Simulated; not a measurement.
**Equation of state of potassium, hcp**

The calculation used DFT, r2SCAN, plane waves (500 eV) with PAW, scalar-relativistic. (PAW data from PBE, frozen cores regenerated.)

The cell is scaled uniformly from the relaxed one, with fractional coordinates and shape fixed. Energies are extrapolated to zero smearing, pressures are those at the given smearing. Magnetic state: spin not included.

| V (Å³/atom) | E − E₀ (meV/atom) | P (GPa) |
| --- | --- | --- |
| 67.336 | 15.1 | 0.58 |
| 70.396 | 6.4 | 0.36 |
| 73.457 | 1.6 | 0.17 |
| 76.518 | 0.0 | 0.02 |
| 79.578 | 1.1 | -0.11 |
| 82.639 | 4.4 | -0.21 |
| 85.700 | 9.6 | -0.30 |

Q: Fit a third-order Birch-Murnaghan equation.

A: V₀ = 76.70 Å³/atom, B₀ = 3.5 GPa, B₀′ = 3.7.

Timing: 7 timed runs behind this (r2SCAN equation of state) needed 13 to 17 s of wall time each (median 14 s), on one thread of Intel Xeon Platinum 8259CL (Skylake/Cascade Lake). Shared hosts; development build.
